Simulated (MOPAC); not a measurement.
# PM7 on SnS2: a test of settings, part 2 of 2

Which settings matter? One reference run, then one change at a time; some changes are unwise on purpose.

MOPAC 23.2.5. Earlier steps stand in the parts before.

## 5. Change: method = MNDOD

Contents of run.mop:

```
MNDOD 1SCF GRADIENTS AUX(PRECISION=6) THREADS=1
crystal as a cluster of 3x3x2 conventional cells

Sn 0.000000 1 0.000000 1 0.000000 1
S 0.000000 1 2.113538 1 1.464157 1
S 1.830377 1 1.056769 1 4.497624 1
Sn 0.000000 1 0.000000 1 5.961781 1
S 0.000000 1 2.113538 1 7.425938 1
S 1.830377 1 1.056769 1 10.459405 1
Sn -1.830377 1 3.170307 1 0.000000 1
S -1.830377 1 5.283844 1 1.464157 1
S 0.000000 1 4.227076 1 4.497624 1
Sn -1.830377 1 3.170307 1 5.961781 1
S -1.830377 1 5.283844 1 7.425938 1
S 0.000000 1 4.227076 1 10.459405 1
Sn -3.660755 1 6.340613 1 0.000000 1
S -3.660755 1 8.454151 1 1.464157 1
S -1.830377 1 7.397382 1 4.497624 1
Sn -3.660755 1 6.340613 1 5.961781 1
S -3.660755 1 8.454151 1 7.425938 1
S -1.830377 1 7.397382 1 10.459405 1
Sn 3.660755 1 -0.000000 1 0.000000 1
S 3.660755 1 2.113538 1 1.464157 1
S 5.491132 1 1.056769 1 4.497624 1
Sn 3.660755 1 -0.000000 1 5.961781 1
S 3.660755 1 2.113538 1 7.425938 1
S 5.491132 1 1.056769 1 10.459405 1
Sn 1.830377 1 3.170307 1 0.000000 1
S 1.830377 1 5.283844 1 1.464157 1
S 3.660755 1 4.227076 1 4.497624 1
Sn 1.830377 1 3.170307 1 5.961781 1
S 1.830377 1 5.283844 1 7.425938 1
S 3.660755 1 4.227076 1 10.459405 1
Sn 0.000000 1 6.340613 1 0.000000 1
S 0.000000 1 8.454151 1 1.464157 1
S 1.830377 1 7.397382 1 4.497624 1
Sn 0.000000 1 6.340613 1 5.961781 1
S 0.000000 1 8.454151 1 7.425938 1
S 1.830377 1 7.397382 1 10.459405 1
Sn 7.321510 1 -0.000000 1 0.000000 1
S 7.321510 1 2.113538 1 1.464157 1
S 9.151887 1 1.056769 1 4.497624 1
Sn 7.321510 1 -0.000000 1 5.961781 1
S 7.321510 1 2.113538 1 7.425938 1
S 9.151887 1 1.056769 1 10.459405 1
Sn 5.491132 1 3.170307 1 0.000000 1
S 5.491132 1 5.283844 1 1.464157 1
S 7.321510 1 4.227076 1 4.497624 1
Sn 5.491132 1 3.170307 1 5.961781 1
S 5.491132 1 5.283844 1 7.425938 1
S 7.321510 1 4.227076 1 10.459405 1
Sn 3.660755 1 6.340613 1 0.000000 1
S 3.660755 1 8.454151 1 1.464157 1
S 5.491132 1 7.397382 1 4.497624 1
Sn 3.660755 1 6.340613 1 5.961781 1
S 3.660755 1 8.454151 1 7.425938 1
S 5.491132 1 7.397382 1 10.459405 1
Tv 10.982264 1 -0.000000 1 0.000000 1
Tv -5.491132 1 9.510920 1 0.000000 1
Tv 0.000000 1 0.000000 1 11.923562 1
```

Started as:

```console
> mopac run.mop
```

The log of the run:

```text
[... start of the log left out ...]
    46        Sn          5.4911      3.1703      5.9618
    47         S          5.4911      5.2838      7.4259
    48         S          7.3215      4.2271     10.4594
    49        Sn          3.6608      6.3406      0.0000
    50         S          3.6608      8.4542      1.4642
    51         S          5.4911      7.3974      4.4976
    52        Sn          3.6608      6.3406      5.9618
    53         S          3.6608      8.4542      7.4259
    54         S          5.4911      7.3974     10.4594

  S: (MNDO/d): W.THIEL AND A.A.VOITYUK, J. PHYS. CHEM., 100, 616 (1996)
 DATA ARE NOT AVAILABLE FOR ELEMENT NO. 50

          SOME ELEMENTS HAVE BEEN SPECIFIED FOR WHICH
          NO PARAMETERS ARE AVAILABLE.  CALCULATION STOPPED.

          Parameters for some elements are missing

           Empirical Formula: Sn18 S36  =    54 atoms

 ******************************************************************************
 *                                                                            *
 *     Error and normal termination messages reported in this calculation     *
 *                                                                            *
 * Parameters for some elements are missing                                   *
 * JOB ENDED NORMALLY                                                         *
 *                                                                            *
 ******************************************************************************

 TOTAL JOB TIME:             0.01 SECONDS

 == MOPAC DONE ==
```

It took 0.04 s on 1 thread of Arm Neoverse V1, shared host; peak memory 0.014 GiB.

The program refused the job: «Parameters for some elements are missing».

## 6. Change: method = MNDO

Edit run.mop of step 5 so:

```diff
@@ -1,2 +1,2 @@
-MNDOD 1SCF GRADIENTS AUX(PRECISION=6) THREADS=1
+MNDO 1SCF GRADIENTS AUX(PRECISION=6) THREADS=1
 crystal as a cluster of 3x3x2 conventional cells
```

Started as:

```console
> mopac run.mop
```

The log of the run (excerpt; [...] marks lines left out):

```text
[...]
           Empirical Formula: Sn18 S36  =    54 atoms
[...]
     SCF FIELD WAS ACHIEVED
[...]
                                                       MOPAC v23.2.5 Linux
          FINAL HEAT OF FORMATION =        839.41677 KCAL/MOL =    3512.11979 KJ/MOL
          H.o.F. per unit cell    =         46.63427 KCAL, for 18 unit cells, unit cell = Sn1 S2
          GRADIENT NORM           =        869.42949          =       118.31437 PER ATOM
          IONIZATION POTENTIAL    =          8.432716 EV
          HOMO LUMO ENERGIES (EV) =         -8.433 -3.754
          NO. OF FILLED LEVELS    =        144
          MOLECULAR WEIGHT        =       3290.5800         POINT GROUP:  C1
          VOLUME OF UNIT CELL     =       1245.433 CUBIC ANGSTROMS
          DENSITY                 =          4.387 GRAMS/CC
                              A   =         10.982 ANGSTROMS
                              B   =         10.982 ANGSTROMS
                              C   =         11.924 ANGSTROMS
[...]
              NET ATOMIC CHARGES AND DIPOLE CONTRIBUTIONS
  ATOM NO.   TYPE          CHARGE      No. of ELECS.   s-Pop       p-Pop
    1         Sn           0.246349        3.7537     1.58686     2.16679
    2          S          -0.122923        6.1229     1.91017     4.21275
    3          S          -0.123311        6.1233     1.91018     4.21313
    4         Sn           0.246346        3.7537     1.58686     2.16679
    5          S          -0.122915        6.1229     1.91017     4.21275
    6          S          -0.123318        6.1233     1.91018     4.21314
    7         Sn           0.245952        3.7540     1.58695     2.16710
    8          S          -0.122778        6.1228     1.91014     4.21264
    9          S          -0.122636        6.1226     1.91013     4.21250
   10         Sn           0.245950        3.7541     1.58694     2.16711
   11          S          -0.122770        6.1228     1.91014     4.21263
   12          S          -0.122640        6.1226     1.91013     4.21251
[...]
 * JOB ENDED NORMALLY *
[...]
```

It took 2.2 s on 1 thread of Arm Neoverse V1, shared host; peak memory 0.022 GiB.

Totals of another method or basis aren't compared here.

## 7. Change: ITRY = 3

Edit run.mop of step 6 so:

```diff
@@ -1,2 +1,2 @@
-MNDO 1SCF GRADIENTS AUX(PRECISION=6) THREADS=1
+PM7 1SCF ITRY=3 GRADIENTS AUX(PRECISION=6) THREADS=1
 crystal as a cluster of 3x3x2 conventional cells
```

Started as:

```console
> mopac run.mop
```

The log of the run:

```text
[... start of the log left out ...]
    44       S          5.49113200  *   5.28384400  *   1.46415700  *
    45       S          7.32151000  *   4.22707600  *   4.49762400  *
    46      Sn          5.49113200  *   3.17030700  *   5.96178100  *
    47       S          5.49113200  *   5.28384400  *   7.42593800  *
    48       S          7.32151000  *   4.22707600  *  10.45940500  *
    49      Sn          3.66075500  *   6.34061300  *   0.00000000  *
    50       S          3.66075500  *   8.45415100  *   1.46415700  *
    51       S          5.49113200  *   7.39738200  *   4.49762400  *
    52      Sn          3.66075500  *   6.34061300  *   5.96178100  *
    53       S          3.66075500  *   8.45415100  *   7.42593800  *
    54       S          5.49113200  *   7.39738200  *  10.45940500  *
    55      Tv         10.98226400  *  -0.00000000  *   0.00000000  *
    56      Tv         -5.49113200  *   9.51092000  *   0.00000000  *
    57      Tv          0.00000000  *   0.00000000  *  11.92356200  *

          THE SCF CALCULATION FAILED.

          UNABLE TO ACHIEVE SELF-CONSISTENCE

 ******************************************************************************
 *                                                                            *
 *     Error and normal termination messages reported in this calculation     *
 *                                                                            *
 * THE SCF CALCULATION FAILED.                                                *
 * UNABLE TO ACHIEVE SELF-CONSISTENCE                                         *
 * JOB ENDED NORMALLY                                                         *
 *                                                                            *
 ******************************************************************************

 TOTAL JOB TIME:             1.34 SECONDS

 == MOPAC DONE ==
```

It took 1.5 s on 1 thread of Arm Neoverse V1, shared host; peak memory 0.051 GiB.

The run did not converge: «UNABLE TO ACHIEVE SELF-CONSISTENCE».

## 8. Change: cluster = 1x1x1

Contents of run.mop:

```
PM7 1SCF GRADIENTS AUX(PRECISION=6) THREADS=1
crystal as a cluster of 1x1x1 conventional cells

Sn 0.000000 1 0.000000 1 0.000000 1
S 0.000000 1 2.113538 1 1.464157 1
S 1.830377 1 1.056769 1 4.497624 1
Tv 3.660755 1 -0.000000 1 0.000000 1
Tv -1.830377 1 3.170307 1 0.000000 1
Tv 0.000000 1 0.000000 1 5.961781 1
```

Started as:

```console
> mopac run.mop
```

The log of the run:

```text
[... start of the log left out ...]
     1        Sn          0.0000      0.0000      0.0000
     2         S          0.0000      2.1135      1.4642
     3         S          1.8304      1.0568      4.4976

 General Reference for PM7:
 "Optimization of Parameters for Semiempirical Methods VI: More Modifications to the
 NDDO Approximations and Re-optimization of Parameters", J. J. P. Stewart, J. Mol. Mod., 1:32, 19 (2013)

           Empirical Formula: Sn S2  =     3 atoms

          Translation vector length 1:    3.661 Angstroms
          Translation vector length 2:    3.661 Angstroms
          Translation vector length 3:    5.962 Angstroms

          Distance between faces 2 and 3 is unreasonably small: 3.170 Angstroms, min: 4.000
          Distance between faces 1 and 3 is unreasonably small: 3.170 Angstroms, min: 4.000

          One or more translation vectors are unreasonably small
          To over-ride this safety check, add keyword 'GEO-OK'

 ******************************************************************************
 *                                                                            *
 *     Error and normal termination messages reported in this calculation     *
 *                                                                            *
 * One or more translation vectors are unreasonably small                     *
 * JOB ENDED NORMALLY                                                         *
 *                                                                            *
 ******************************************************************************

 TOTAL JOB TIME:             0.00 SECONDS

 == MOPAC DONE ==
```

It took 0.04 s on 1 thread of Arm Neoverse V1, shared host; peak memory 0.014 GiB.

The program refused the job.

## 9. Change: cluster = 4x4x3

Contents of run.mop:

```
PM7 1SCF GRADIENTS AUX(PRECISION=6) THREADS=1
crystal as a cluster of 4x4x3 conventional cells

Sn 0.000000 1 0.000000 1 0.000000 1
S 0.000000 1 2.113538 1 1.464157 1
S 1.830377 1 1.056769 1 4.497624 1
Sn 0.000000 1 0.000000 1 5.961781 1
S 0.000000 1 2.113538 1 7.425938 1
S 1.830377 1 1.056769 1 10.459405 1
Sn 0.000000 1 0.000000 1 11.923562 1
S 0.000000 1 2.113538 1 13.387719 1
S 1.830377 1 1.056769 1 16.421186 1
Sn -1.830377 1 3.170307 1 0.000000 1
[... 133 more atoms ...]
S 7.321510 1 10.567689 1 16.421186 1
Tv 14.643019 1 -0.000000 1 0.000000 1
Tv -7.321510 1 12.681227 1 0.000000 1
Tv 0.000000 1 0.000000 1 17.885343 1
```

Started as:

```console
> mopac run.mop
```

The log of the run (excerpt; [...] marks lines left out):

```text
[...]
           Empirical Formula: Sn48 S96  =   144 atoms
[...]
     SCF FIELD WAS ACHIEVED
[...]
                                                       MOPAC v23.2.5 Linux
          FINAL HEAT OF FORMATION =      -2981.49862 KCAL/MOL =  -12474.59022 KJ/MOL
          H.o.F. per unit cell    =        -62.11455 KCAL, for 48 unit cells, unit cell = Sn1 S2
          GRADIENT NORM           =        459.58644          =       38.29887 PER ATOM
          IONIZATION POTENTIAL    =          7.205214 EV
          HOMO LUMO ENERGIES (EV) =         -7.205 -0.646
          NO. OF FILLED LEVELS    =        384
          MOLECULAR WEIGHT        =       8774.8800         POINT GROUP:  C1
          VOLUME OF UNIT CELL     =       3321.155 CUBIC ANGSTROMS
          DENSITY                 =          4.387 GRAMS/CC
                              A   =         14.643 ANGSTROMS
                              B   =         14.643 ANGSTROMS
                              C   =         17.885 ANGSTROMS
[...]
              NET ATOMIC CHARGES AND DIPOLE CONTRIBUTIONS
  ATOM NO.   TYPE          CHARGE      No. of ELECS.   s-Pop       p-Pop       d-Pop
    1         Sn           1.339682        2.6603     0.69107     1.96924
    2          S          -0.669841        6.6698     1.91889     4.65371     0.09725
    3          S          -0.669841        6.6698     1.91889     4.65371     0.09725
    4         Sn           1.339682        2.6603     0.69107     1.96924
    5          S          -0.669841        6.6698     1.91889     4.65371     0.09725
    6          S          -0.669841        6.6698     1.91889     4.65371     0.09725
    7         Sn           1.339682        2.6603     0.69107     1.96924
    8          S          -0.669841        6.6698     1.91889     4.65371     0.09725
    9          S          -0.669841        6.6698     1.91889     4.65371     0.09725
   10         Sn           1.339682        2.6603     0.69107     1.96924
   11          S          -0.669841        6.6698     1.91889     4.65371     0.09725
   12          S          -0.669841        6.6698     1.91889     4.65371     0.09725
[...]
 * JOB ENDED NORMALLY *
[...]
```

Wall time 74 s (1 thread of Arm Neoverse V1, shared host); peak memory 0.28 GiB.

Against the reference run the gap moves by -0.06 eV and the energy by -17.5 meV/atom. Another cluster folds other k-points onto the zone centre, and changes which images the real-space sums reach.

## 10. Results

What follows sums up all 2 parts.

| change | ends | gap (eV) | energy (meV/atom) | pressure (GPa) | time |
| --- | --- | --- | --- | --- | --- |
| none | converged | 6.61 | 0 | – | 6.8 s |
| CUTOFP = 10 | converged | +0.21 | -98.4 | – | 2.6 s |
| CUTOFP = 40 | refused | – | – | – | 0.04 s |
| method = MNDOD | refused | – | – | – | 0.04 s |
| method = MNDO | converged | -1.94 | – | – | 2.2 s |
| ITRY = 3 | not converged | – | – | – | 1.5 s |
| cluster = 1x1x1 | refused | – | – | – | 0.04 s |
| cluster = 4x4x3 | converged | -0.06 | -17.5 | – | 74 s |

The first row holds values, the others changes from it. Keys are the program's: temperature in eV (tblite) or K (CP2K), cutoffs in Ry, CUTOFP in Å. Among the numerical settings, CUTOFP = 10 moves the energy most (-98.4 meV/atom). 4 of the 7 changes gave no result. The changed runs test settings; they are no properties of the crystal.
